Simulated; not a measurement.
KInS2, ordered on the rocksalt lattice (R-3m) with 4 atoms a cell, relaxed with r2SCAN, was run under altered settings. All numbers are computed, without spin polarisation but where a row says otherwise.

```
CELL_PARAMETERS angstrom
1.95001 1.12584 7.28544
-1.95001 1.12584 7.28544
0.00000 -2.25168 7.28544
ATOMIC_POSITIONS crystal
K 0.00000 0.00000 0.00000
In 0.50000 0.50000 0.50000
S 0.23195 0.23195 0.23195
S 0.76805 0.76805 0.76805
```

The base run's other keys:
```yaml
kpoints:
  mp_grid: { grid: [4, 4, 4] }
hamiltonian:
  xc: hse06
scf:
  occupations: { method: fixed }
  n_extra_bands: 5
```

It takes 14 iterations with 1915 plane waves at 420 eV and 13 k points, and leaves a mean stress of -0.20 GPa. The gap over this mesh is 2.972 eV.

Outcomes, with energy and stress as changes against the base:

| setting | outcome | ΔF (meV/atom) | Δ mean stress (GPa) | gap on the mesh (eV) | iterations |
| --- | --- | --- | --- | --- | --- |
| PBE hybrid, exx coeff 0.75, omega 0.2078 1/Å | converged | – | -3.1 | 5.204 | 19 |
| hamiltonian.xc: cam_b3lyp | converged | – | +0.2 | 5.560 | 14 |
| scf.occupations: cold 0.001 | converged | 0.0 | 0.0 | 2.972 | 14 |

A dash marks a value that wasn't obtained or can't be compared. Stress is positive in compression.

- PBE hybrid, exx coeff 0.75, omega 0.2078 1/Å. That is 75 % exact exchange, screened with ω = 0.2078 1/Å, against HSE06's 25 % screened at 0.208 1/Å. The mean stress moves by -3.1 GPa and the gap on the mesh by +2.232 eV (to 5.204). Totals of different functionals aren't comparable.
- hamiltonian.xc: cam_b3lyp. The mean stress moves by +0.2 GPa and the gap on the mesh by +2.587 eV (to 5.560). It's another functional on the same cell, so totals aren't comparable.

Within 1 meV an atom, 0.1 GPa and 0.005 eV of the base stay: scf.occupations: cold 0.001.

No spin-orbit coupling is included; it can move band edges with weight on the heavy atoms by tenths of an eV.

The program warns that its thresholds are loose for a hybrid's stress.

Time and hardware: 4 timed runs behind this (inputs of 4 atoms) needed 36 to 43 s of wall time each, on 4 threads (processor not recorded). For example: HSE06 single point, 37 s. Launch command: `dft run input.yaml --threads 4 --pin off --max-ram 3686MiB --backend cpu --events-out ev --progress --plain --runs-dir out`. The program was a development build.
